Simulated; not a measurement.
The elements of this relaxed trial crystal are hidden behind letters.

```
lattice vectors (Å)
   4.6747    0.0000    0.0000
   0.0000    4.6747    0.0000
   0.0000    0.0000    4.6497
fractional positions
X 0.0000 0.5000 0.4506
X 0.5000 0.0000 0.5494
Z 0.5000 0.5000 0.0000
Z 0.0000 0.0000 0.0000
```

All numbers below come from an electronic-structure code, DFT PBE, scalar-relativistic, plane waves, PAW. Plane waves to 420 eV, a 10×10×10 mesh through Γ for the 4-atom cell and 0.10 eV Gaussian smearing; no spin polarisation.

- Space group: P4/nmm (No. 129)
- Conventional cell: a = 4.675 Å, c = 4.650 Å
- Volume per atom: 25.40 Å³
- Density: 5.04 g/cm³
- Energy over the elements: −0.37 eV/atom
- Gap on the 10×10×10 mesh of the 4-atom cell: 0 eV (a metal)

Energies are uncorrected and count from the elements' standard states at the same level.

Task: X is a p-block element of period 5 and Z is a p-block element of period 3. Which elements are they?

Result: X = Sn, Z = Cl, so the formula is SnCl. Density times volume gives a mean mass of 5.04 × 25.40/1.6605 = 77.1 u per atom, and this set has 77.1 u. Around Sn lie 4 Cl at 3.14 Å, 4 Sn at 3.34 Å and 4 Cl at 3.46 Å; Cl has 4 Sn at 3.14 Å, 4 Cl at 3.31 Å and 4 Sn at 3.46 Å. Other sets within the hints have nearly the same mass, so mass alone doesn't settle it; this one was computed.

A structure relaxed within its symmetry needn't be a true minimum. Another cell of SnCl relaxed alike, in R-3m, lies 137 meV/atom lower, so this cell isn't the stable form at this level.

Wall times, where recorded: PBE single point (4 atoms), 2.9 s; PBE cell relaxation (3 runs, 2 to 4 atoms), 30 to 78 s each. They ran on one thread of Arm Neoverse V2. Launch command: `dft run input.yaml --threads 1 --pin off --max-ram 2560MiB --backend cpu --events-out ev --progress --plain --runs-dir out`. Each time covers all that its run computed. The hosts were shared with other jobs. The program was a development build.
